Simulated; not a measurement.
Computed with DFT PBE, scalar-relativistic, plane waves, PAW. All cells share a 420 eV cutoff and Γ-centred k meshes spaced about 0.3 Å⁻¹ or finer (0.25 for metals, 2π included). Collinear spin where magnetic atoms keep a moment.

Temperature and zero-point effects are left out.

Two relaxed structures of Sr₃Ti₂O₃:

A. (ferromagnetic moments up to 0.5 μB) Space group P-62m (No. 189), hexagonal, a = 6.676 Å, c = 5.191 Å. Around Sr lie 2 O at 2.70 Å and 4 Ti at 3.40 Å; around Ti lie 3 O at 1.95 Å and 6 Sr at 3.40 Å; O has 2 Ti at 1.95 Å and 2 Sr at 2.70 Å.

B. (ferromagnetic moments up to 0.6 μB) Space group P6/mmm (No. 191), hexagonal, a = 6.860 Å, c = 5.356 Å. Sr is surrounded by 2 O at 2.68 Å, 4 Ti at 3.33 Å and 4 Sr at 3.43 Å; around Ti lie 3 O at 1.98 Å and 6 Sr at 3.33 Å; around O lie 2 Ti at 1.98 Å and 2 Sr at 2.68 Å.

Problem. Which would you expect to be lower, and how large is the difference?

Solution. A is lower, by 193 meV/atom. A has space group P-62m (No. 189), 25.0 Å³/atom and no gap on its mesh; B has space group P6/mmm (No. 191), 27.3 Å³/atom and no gap. The denser one is the lower, and pressure would at first widen the difference. Both come from trial cells of a structure search.

The magnetic state reached may not be the lowest. Cells relaxed within their symmetry can be saddle points. Some structure types and database cells were kept out of the candidates from the start, so a known form may be missing.

Cost: of two of the runs behind this (PBE cell relaxation; inputs of 8 atoms), the shorter took 5.3 min of wall time and the longer 5.6 min, on one thread of Arm Neoverse V1. Launch command: `dft run input.yaml --threads 1 --pin off --max-ram 2560MiB --backend cpu --events-out ev --progress --plain --runs-dir out`. The hosts were shared, so the times are rough. The program was a development build.
